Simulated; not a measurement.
**Nb wire along [100], 5 atoms a period: bands by functional and under strain**

Aim: is the Nb wire along [100], 5 atoms a period a metal or a semiconductor?

Method: DFT PBE, plane waves, PAW; relaxation of a wire's period, in the first sound run; inputs show where later runs differ.

## 1. The structure

The cell holds 5 atoms: 5 Nb. Its edges and angles: a = 10.110 Å, b = 10.110 Å, c = 3.310 Å, α = 90.0°, β = 90.0°, γ = 90.0°. Vacuum lies along a and b. The structure's axis is c.

## 2. Relaxing the period

Band widths follow the bond lengths, so the wire is relaxed first. The atoms and the third cell vector are free; the box across stays fixed as vacuum. A Fermi-Dirac smearing is set since the result may be a metal. The pressure printed is a third of the stress's trace over the whole box, vacuum included; only the stress along the axis is relaxed.

input.yaml

```yaml
crystal:
  lattice:
    - [10.11, 0.0, 0.0]
    - [0.0, 10.11, 0.0]
    - [0.0, 0.0, 3.31]
  atoms:
    - { symbol: Nb, position: [0.5, 0.5, 0.0] }
    - { symbol: Nb, position: [0.336300692, 0.336300692, 0.5] }
    - { symbol: Nb, position: [0.336300692, 0.663699308, 0.5] }
    - { symbol: Nb, position: [0.663699308, 0.336300692, 0.5] }
    - { symbol: Nb, position: [0.663699308, 0.663699308, 0.5] }
kpoints:
  mp_grid: { grid: [1, 1, 25] }
scf:
  occupations: { method: fermi_dirac, width: 0.05 }
hamiltonian:
  xc: pbe
relax:
  cell: { fix: [a, b, alpha, beta, gamma] }
  max_steps: 60
```

On the command line:

```
$ dft run input.yaml --threads 8 --pin off --max-ram 16384MiB --backend cpu --events-out ev --progress --plain --runs-dir out
```

Numbers of over 12 decimals in the logs are rounded to 6 here.

The program printed:

```text
Engine: dft, aarch64-unknown-linux-gnu
Pseudopotentials: kind: paw
Pseudopotential: Nb, paw, valence charge 13, recommended cutoff 420 eV (normal), Nb.paw
Functional definition: PBE
  parameter kappa = 0.804
  parameter beta = 0.066725
  exchange = pbe_x(kappa = kappa, mu = beta*pi^2/3)
  correlation = pbe_c(beta = beta)
Crystal: 5 atoms, lattice volume = 338.322 Å³
Basis set: ecut = 420 eV, 6639 PW (Γ), exchange–correlation on 144×144×48 points (8 copies of the dense FFT grid, shifted against one another)
Bands: 39, of which v1, the nominal top of the filled ones, is band 33 counted from 1 (32 counted from 0)
Symmetry: 16 space group operations
Space group: P4/mmm (ITA 123), of the structure as read, at distance tolerance 7.0e-5 Å
k-points: 13 of 25
Non-local potential: Nb, projectors of the file, l = 0: 3, l = 1: 2, l = 2: 2, l = 3: 1
PAW form: soft (Blöchl's): semilocal exchange-correlation on the pseudo side does not see the compensation charge
PAW one-centre angular grid: Nb, 590 points (default); XC on 64 Gauss nodes
Initial density: superposition of atomic densities (neutral atoms: chi_scale 0, normalization atom), corrected by the library's trained network
Initial wavefunctions: pseudopotential atomic-orbital guess
Functional: x = pbe(κ = 0.804, μ = 0.219515), c = pbe(β = 0.066725)
SCF iter   1: F=—  HF=-22748.096696 eV  |F-HF|=—  |Δ(HF+E_count)|=         —  Δρ=5.90e-3  dr2=1.21e-1  ethr=1.77e-3  ⟨swp⟩=7.0  Hψ=1920  notcnv=0
preconditioner: auto → LDOS  [metal: Δε(μ)=0.021 eV  Ē_g=1.919 eV  σ=0.050 eV  W_gap=0.10  n_scr=46 (ndim 8)  ℏωp=10.1 eV  f_vac=0.463  D(μ)=9.73/eV (n_scr^D=70)  β→1.0]
SCF iter   2: F=—  HF=-22748.092131 eV  |F-HF|=—  |Δ(HF+E_count)|=   4.57e-3  Δρ=4.12e-3  dr2=4.26e-2  ethr=1.87e-4  ⟨swp⟩=3.6  Hψ=1283  notcnv=0
SCF iter   3: F=—  HF=-22748.082140 eV  |F-HF|=—  |Δ(HF+E_count)|=   9.99e-3  Δρ=7.42e-4  dr2=2.98e-3  ethr=6.55e-5  ⟨swp⟩=2.5  Hψ=996  notcnv=0
SCF iter   4: F=—  HF=-22748.082292 eV  |F-HF|=—  |Δ(HF+E_count)|=   1.52e-4  Δρ=2.97e-4  dr2=5.17e-4  ethr=4.58e-6  ⟨swp⟩=2.0  Hψ=650  notcnv=0
SCF iter   5: F=—  HF=-22748.082444 eV  |F-HF|=—  |Δ(HF+E_count)|=   1.52e-4  Δρ=1.36e-4  dr2=1.31e-4  ethr=7.95e-7  ⟨swp⟩=2.0  Hψ=679  notcnv=0
SCF iter   6: F=—  HF=-22748.082476 eV  |F-HF|=—  |Δ(HF+E_count)|=   3.23e-5  Δρ=6.13e-5  dr2=3.25e-5  ethr=2.01e-7  ⟨swp⟩=2.0  Hψ=665  notcnv=0
SCF iter   7: F=—  HF=-22748.082702 eV  |F-HF|=—  |Δ(HF+E_count)|=   2.25e-4  Δρ=1.58e-5  dr2=1.43e-6  ethr=4.99e-8  ⟨swp⟩=2.0  Hψ=620  notcnv=0
SCF iter   8: F=-22748.082703 eV  HF=-22748.082703 eV  |F-HF|=4.53e-8  |Δ(HF+E_count)|=   1.13e-6  Δρ=4.40e-6  dr2=8.84e-8  ethr=1.54e-10  ⟨swp⟩=4.4  Hψ=2227  notcnv=0
SCF 1 converged in 8 iterations: F = -22748.082703 eV  dr2 = 8.84e-8
  greatest PAW one-centre occupation: 0.998 electrons in one spin orbital (limit 2), on the Nb atom at site 0 (counted from 0), in its partial waves of l = 0
relax step   1: F+E_penalty+E_count = -22748.08270270 eV  Δ(F+E_penalty+E_count) = +0.000e0 eV  max|allowed force component| = 2.126e0 eV/Å  Δτ_max = 0.0000 Å  P = -7.222 GPa  Ω = 338.322 Å³  fix = [a, b, alpha, beta, gamma]  reactions: a -6.904, b -6.904 GPa  (8 SCF iters, dr2 threshold 1.00e-7 eV, accepted)
Crystal: 5 atoms, lattice volume = 330.458 Å³
Basis set: ecut = 420 eV, 6487 PW (Γ), exchange–correlation on 144×144×48 points (8 copies of the dense FFT grid, shifted against one another)
Initial density: handed on by an earlier stage of this run
Initial wavefunctions: those handed on with the density
SCF iter   1: F=—  HF=-22750.579822 eV  |F-HF|=—  |Δ(HF+E_count)|=         —  Δρ=2.03e-2  dr2=4.05e0  ethr=3.10e-3  ⟨swp⟩=10.8  Hψ=2216  notcnv=0
preconditioner: auto → LDOS  [metal: Δε(μ)=0.043 eV  Ē_g=2.464 eV  σ=0.050 eV  W_gap=0.21  n_scr=46 (ndim 8)  ℏωp=10.2 eV  f_vac=0.503  D(μ)=13.92/eV (n_scr^D=118)  β→1.0]
SCF iter   2: F=—  HF=-22750.292707 eV  |F-HF|=—  |Δ(HF+E_count)|=   2.87e-1  Δρ=1.41e-2  dr2=1.58e0  ethr=3.10e-3  ⟨swp⟩=2.7  Hψ=868  notcnv=0
SCF iter   3: F=—  HF=-22750.147906 eV  |F-HF|=—  |Δ(HF+E_count)|=   1.45e-1  Δρ=2.89e-3  dr2=8.08e-2  ethr=2.43e-3  ⟨swp⟩=2.1  Hψ=753  notcnv=0
SCF iter   4: F=—  HF=-22750.144535 eV  |F-HF|=—  |Δ(HF+E_count)|=   3.37e-3  Δρ=6.68e-4  dr2=2.66e-3  ethr=1.24e-4  ⟨swp⟩=2.0  Hψ=762  notcnv=0
SCF iter   5: F=—  HF=-22750.146346 eV  |F-HF|=—  |Δ(HF+E_count)|=   1.81e-3  Δρ=2.87e-4  dr2=2.92e-4  ethr=4.09e-6  ⟨swp⟩=2.6  Hψ=774  notcnv=0
SCF iter   6: F=—  HF=-22750.147065 eV  |F-HF|=—  |Δ(HF+E_count)|=   7.19e-4  Δρ=1.32e-4  dr2=7.58e-5  ethr=4.50e-7  ⟨swp⟩=2.4  Hψ=879  notcnv=0
SCF iter   7: F=—  HF=-22750.147122 eV  |F-HF|=—  |Δ(HF+E_count)|=   5.70e-5  Δρ=4.00e-5  dr2=7.77e-6  ethr=1.17e-7  ⟨swp⟩=2.0  Hψ=845  notcnv=0
SCF iter   8: F=-22750.147128 eV  HF=-22750.147127 eV  |F-HF|=7.07e-7  |Δ(HF+E_count)|=   5.15e-6  Δρ=1.24e-5  dr2=3.56e-7  ethr=7.69e-10  ⟨swp⟩=4.1  Hψ=2158  notcnv=0
SCF 2 converged in 8 iterations: F = -22750.147128 eV  dr2 = 3.56e-7
relax step   2: F+E_penalty+E_count = -22750.14712802 eV  Δ(F+E_penalty+E_count) = -2.064e0 eV  max|allowed force component| = 9.528e-1 eV/Å  Δτ_max = 0.1937 Å  P = -3.172 GPa  Ω = 330.458 Å³  energy of the carried Pulay correction = +3.448e-4 eV  fix = [a, b, alpha, beta, gamma]  reactions: a -2.983, b -2.983 GPa  (8 SCF iters, dr2 threshold 5.00e-7 eV, accepted)
Crystal: 5 atoms, lattice volume = 323.641 Å³
Basis set: ecut = 420 eV, 6327 PW (Γ), exchange–correlation on 144×144×48 points (8 copies of the dense FFT grid, shifted against one another)
SCF iter   1: F=—  HF=-22750.616698 eV  |F-HF|=—  |Δ(HF+E_count)|=         —  Δρ=1.71e-2  dr2=2.69e0  ethr=3.10e-3  ⟨swp⟩=9.9  Hψ=2043  notcnv=0
preconditioner: auto → LDOS  [metal: Δε(μ)=0.086 eV  Ē_g=2.822 eV  σ=0.050 eV  W_gap=0.40  n_scr=46 (ndim 8)  ℏωp=10.3 eV  f_vac=0.529  D(μ)=13.35/eV (n_scr^D=118)  β→1.0]
SCF iter   2: F=—  HF=-22750.300117 eV  |F-HF|=—  |Δ(HF+E_count)|=   3.17e-1  Δρ=9.77e-3  dr2=5.19e-1  ethr=3.10e-3  ⟨swp⟩=2.2  Hψ=858  notcnv=0
SCF iter   3: F=—  HF=-22750.287838 eV  |F-HF|=—  |Δ(HF+E_count)|=   1.23e-2  Δρ=2.64e-3  dr2=5.94e-2  ethr=7.99e-4  ⟨swp⟩=2.1  Hψ=767  notcnv=0
SCF iter   4: F=—  HF=-22750.286964 eV  |F-HF|=—  |Δ(HF+E_count)|=   8.74e-4  Δρ=7.68e-4  dr2=2.92e-3  ethr=9.14e-5  ⟨swp⟩=2.0  Hψ=757  notcnv=0
SCF iter   5: F=—  HF=-22750.289695 eV  |F-HF|=—  |Δ(HF+E_count)|=   2.73e-3  Δρ=3.52e-4  dr2=4.98e-4  ethr=4.49e-6  ⟨swp⟩=2.5  Hψ=920  notcnv=0
SCF iter   6: F=—  HF=-22750.290403 eV  |F-HF|=—  |Δ(HF+E_count)|=   7.08e-4  Δρ=1.55e-4  dr2=5.47e-5  ethr=7.67e-7  ⟨swp⟩=2.4  Hψ=920  notcnv=0
SCF iter   7: F=—  HF=-22750.290537 eV  |F-HF|=—  |Δ(HF+E_count)|=   1.34e-4  Δρ=4.07e-5  dr2=4.03e-6  ethr=8.42e-8  ⟨swp⟩=3.1  Hψ=967  notcnv=0
SCF iter   8: F=-22750.290551 eV  HF=-22750.290549 eV  |F-HF|=1.97e-6  |Δ(HF+E_count)|=   1.20e-5  Δρ=1.20e-5  dr2=4.44e-7  ethr=7.69e-10  ⟨swp⟩=6.2  Hψ=2039  notcnv=0
SCF 3 converged in 8 iterations: F = -22750.290551 eV  dr2 = 4.44e-7
relax step   3: F+E_penalty+E_count = -22750.29055109 eV  Δ(F+E_penalty+E_count) = -1.434e-1 eV  max|allowed force component| = 8.909e-1 eV/Å  Δτ_max = 0.1560 Å  P = +2.219 GPa  Ω = 323.641 Å³  energy of the carried Pulay correction = +6.504e-4 eV  fix = [a, b, alpha, beta, gamma]  reactions: a +2.331, b +2.331 GPa  (8 SCF iters, dr2 threshold 5.00e-7 eV, accepted)
[...]
relax step   4: F+E_penalty+E_count = -22750.46613004 eV  Δ(F+E_penalty+E_count) = -1.756e-1 eV  max|allowed force component| = 1.192e-1 eV/Å  Δτ_max = 0.0922 Å  P = -0.451 GPa  Ω = 321.025 Å³  energy of the carried Pulay correction = +7.693e-4 eV  fix = [a, b, alpha, beta, gamma]  reactions: a -0.512, b -0.512 GPa  (8 SCF iters, dr2 threshold 5.00e-7 eV, accepted)
[...]
relax step   5: F+E_penalty+E_count = -22750.46992841 eV  Δ(F+E_penalty+E_count) = -3.798e-3 eV  max|allowed force component| = 1.429e-2 eV/Å  Δτ_max = 0.0096 Å  P = -0.146 GPa  Ω = 320.882 Å³  energy of the carried Pulay correction = +7.759e-4 eV  fix = [a, b, alpha, beta, gamma]  reactions: a -0.202, b -0.202 GPa  (6 SCF iters, dr2 threshold 5.00e-7 eV, accepted)
[...]
relax step   6: F+E_penalty+E_count = -22750.46998172 eV  Δ(F+E_penalty+E_count) = -5.331e-5 eV  max|allowed force component| = 2.462e-4 eV/Å  Δτ_max = 0.0014 Å  P = -0.106 GPa  Ω = 320.910 Å³  energy of the carried Pulay correction = +7.746e-4 eV  fix = [a, b, alpha, beta, gamma]  reactions: a -0.160, b -0.160 GPa  (6 SCF iters, dr2 threshold 1.28e-8 eV, accepted)
Initial wavefunctions: pseudopotential atomic-orbital guess (no wavefunctions were taken with the density)
iter 1 solved again at ethr=2.76e-7 eV; its pass at ethr=3.10e-3 eV (dr2=1.80e-4 eV) is discarded
SCF iter   1: F=—  HF=-22750.468947 eV  |F-HF|=—  |Δ(HF+E_count)|=         —  Δρ=5.40e-5  dr2=1.18e-6  ethr=2.76e-7  ⟨swp⟩=4.8  Hψ=3673  notcnv=0
preconditioner: auto → LDOS  [metal: Δε(μ)=0.069 eV  Ē_g=2.489 eV  σ=0.050 eV  W_gap=0.31  n_scr=38 (ndim 8)  ℏωp=10.4 eV  f_vac=0.513  D(μ)=10.14/eV (n_scr^D=70)  β→1.0]
SCF iter   2: F=—  HF=-22750.469196 eV  |F-HF|=—  |Δ(HF+E_count)|=   2.48e-4  Δρ=6.99e-6  dr2=8.16e-8  ethr=1.82e-9  ⟨swp⟩=2.3  Hψ=983  notcnv=0
SCF iter   3: F=—  HF=-22750.469196 eV  |F-HF|=—  |Δ(HF+E_count)|=   1.97e-8  Δρ=1.94e-6  dr2=1.02e-8  ethr=1.26e-10  ⟨swp⟩=2.3  Hψ=954  notcnv=0
SCF iter   4: F=—  HF=-22750.469196 eV  |F-HF|=—  |Δ(HF+E_count)|=   1.92e-9  Δρ=4.51e-7  dr2=8.35e-10  ethr=1.56e-11  ⟨swp⟩=2.0  Hψ=902  notcnv=0
SCF iter   5: F=—  HF=-22750.469196 eV  |F-HF|=—  |Δ(HF+E_count)|=  1.09e-11  Δρ=1.53e-7  dr2=1.06e-10  ethr=1.28e-12  ⟨swp⟩=3.2  Hψ=1053  notcnv=0
SCF iter   6: F=-22750.469196 eV  HF=-22750.469196 eV  |F-HF|=3.64e-11  |Δ(HF+E_count)|=  1.06e-10  Δρ=6.93e-8  dr2=1.14e-11  ethr=1.00e-12  ⟨swp⟩=5.5  Hψ=1835  notcnv=0
SCF 7 converged in 6 iterations: F = -22750.469196 eV  dr2 = 1.14e-11
relax step   7: F+E_penalty+E_count = -22750.46919560 eV  Δ(F+E_penalty+E_count) = +7.861e-4 eV  max|allowed force component| = 3.741e-4 eV/Å  Δτ_max = 0.0000 Å  P = -0.105 GPa  Ω = 320.910 Å³  fix = [a, b, alpha, beta, gamma]  reactions: a -0.157, b -0.157 GPa  stress off target by 1.89e-4 GPa on what of the cell is left free  SCF on the basis re-selected at this cell (its energy is not comparable with the rows above)  (6 SCF iters)
basis re-selected at this cell: Δ(F+E_penalty+E_count) = +7.861e-4 eV, ΔP = +0.001 GPa vs the last step (what re-selecting the basis moved, of the pressure what is left beyond the Pulay correction that the steps carried, after the strain that the cell walked since its last selection, with what the two solves' SCF thresholds leave and, on support functions, any second-order correction that the steps lacked; it is no m [...]
SCF converged after 6 iterations
Free energy (F): -22750.469196 eV
Harris-Foulkes:  -22750.469196 eV  (|F-HF|=3.64e-11)
Internal energy: -22750.384158 eV  (E = F + TS)
E sigma→0 (E₀):  -22750.426677 eV
Entropy (-TS):   -0.085038 eV (-17.008 meV/atom)
Fermi energy:    2.892800 eV
--- Per-component energies (eV) ---
  E_band       = -1328.160920
  E_kinetic    = 1970.120147
  E_local      = -17605.566193  (includes V_loc(G=0)·N_el)
  E_nonlocal   = 612.008454
  E_hartree    = 7645.356002
  E_xc         = -868.765494
  E_vxc        = -1052.544321  (∫ρ·V_xc dr)
  E_paw        = -15370.505807  (= ΣΔE_a)
  E_vpaw       = -542.890983  (= ΣTr[D̂ρ^β])
  E_aug_tail   = 0.000034  (compensation charges beyond the density's cutoff)
  E_ewald      = 866.968699
  E_smearing   = -0.085038  (= −TS)
  E_closure    = 0.000000  (closes the sum)
  Σ components = -22750.469196   (vs F -22750.469196, Δ=0.00e0)
--- Forces (eV/Å), atoms counted from 1 ---
  atom   1  Nb    -0.00000000    -0.00000000    -0.00000000
  atom   2  Nb    -0.00037414    -0.00037414     0.00000000
  atom   3  Nb    -0.00037414     0.00037414     0.00000000
  atom   4  Nb     0.00037414    -0.00037414    -0.00000000
  atom   5  Nb     0.00037414     0.00037414    -0.00000000
  max |Σ_I F_I| component: 5.42e-20 eV/Å
--- Stress (GPa, compression-positive) ---
       -0.157247      -0.000000      -0.000000
       -0.000000      -0.157247      -0.000000
       -0.000000      -0.000000      -0.000189
  P = ⅓ Tr σ = -0.1049 GPa (-1.049 kbar)
--- Relaxed structure (6 steps of the walk, 6 accepted, 1 SCFs on fresh bases) ---
  F+E_penalty+E_count = -22750.46919560 eV   max|allowed force component| = 3.741e-4 eV/Å   (the final SCF, on the basis selected at the relaxed cell)
  cell:  # Å, volume = 320.9104 Å³
    - [10.11, 0.0, 0.0]
    - [0.0, 10.11, 0.0]
    - [0.0, 0.0, 3.139651]
  atoms:
    - { symbol: Nb, position: [0.500000, 0.500000, 0.0] }
    - { symbol: Nb, position: [0.355081, 0.355081, 0.5] }
    - { symbol: Nb, position: [0.355081, 0.644919, 0.5] }
    - { symbol: Nb, position: [0.644919, 0.355081, 0.5] }
    - { symbol: Nb, position: [0.644919, 0.644919, 0.5] }
```

Run time: 9.4 s. Hardware: 8 threads of Arm Neoverse V1, shared host; peak memory 0.95 GiB.

Step by step:

```csv
step,energy less that of the first step (eV),largest force component (eV/Å),pressure (GPa),volume (Å³)
1,0.0000,2.1260,-7.22,338.32
2,-2.0644,0.9528,-3.17,330.46
3,-2.2078,0.8909,2.22,323.64
4,-2.3834,0.1192,-0.45,321.03
5,-2.3872,0.0143,-0.15,320.88
6,-2.3873,0.0002,-0.11,320.91
7*,-2.3865,0.0004,-0.10,320.91
```

Relaxation steps marked * repeat the geometry before them on a plane-wave basis chosen anew for their cell, so energy and pressure can jump there.

Forces are held to the 16 operations that the run works with; a distortion that breaks them can't arise in this run.

```csv
cell as run,before,after,change
c (Å),3.310,3.140,-5.1 %
```

The atoms that moved most (Å, along periodic axes as changes of fractional coordinates times the final cell, across vacuum about the mean position):

```csv
atom,dx,dy,dz,length
Nb5,-0.190,-0.190,0.000,0.269
Nb4,-0.190,0.190,0.000,0.269
Nb3,0.190,-0.190,0.000,0.269
Nb2,0.190,0.190,0.000,0.269
```

The relaxed structure:

```xyz
5
Lattice="10.1100 0.0000 0.0000 0.0000 10.1100 0.0000 0.0000 0.0000 3.1397" Properties=species:S:1:pos:R:3
Nb    5.0550    5.0550    0.0000
Nb    3.5899    3.5899    1.5698
Nb    3.5899    6.5201    1.5698
Nb    6.5201    3.5899    1.5698
Nb    6.5201    6.5201    1.5698
```

This step gave:

```yaml
energy_at_zero_smearing: -22750.4267 eV
cell_length_along_the_wire: 3.140 Å
```

The cell's length comes to 3.140 Å with spin left out.

(Part 1 of 3 ends here.)

[Logs are printed without paths, hosts, clocks, repeated set-up lines and the standing remarks that a program may print on its own settings, such as how far it seeks lower states.]

[Hosts, paths, dates, database ids (printed as entryN), source tags and the programs' standing remarks are cut or masked in the printed files.]
